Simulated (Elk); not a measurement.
A metal with nuclear charge 41.50 (Nb–Mo)

Fractional nuclear charges stand for the mean of neighbouring elements (the virtual-crystal approximation); no such atom exists.

Elk 11.2.3 (with local patches), all-electron APW+lo, PBE, scalar-relativistic bands, R·Kmax = 7.5, lmax = 8, energies extrapolated to zero smearing, Fermi–Dirac smearing of 0.082 eV, spheres of 2.41 bohr, meshes bcc 17×17×17, fcc 17×17×17, hcp 16×16×9; all structures at 14.94 Å³/atom, hcp at c/a = 1.62. For eight real non-magnetic metals such differences agreed with a second LAPW code within 2 meV/atom on the same meshes, but the meshes themselves leave up to 10 meV/atom. N(EF) comes from the interpolated density of states. The volume was set, not relaxed.

**Question.** Which structure is lowest at this volume?

**Answer.** bcc, 607 meV/atom below fcc:

```csv
structure,"E − E(bcc, no spin) (meV/atom)","N(EF), interpolated DOS (states/eV/atom)"
bcc,0.0,0.52
fcc,606.8,1.39
hcp,614.1,1.27
```

Time and hardware: 3 timed runs behind this needed 14 to 34 s of wall time each, on one thread of Arm Neoverse V2. Launch command: `OMP_NUM_THREADS=1 elk`. The hosts were shared with other jobs.
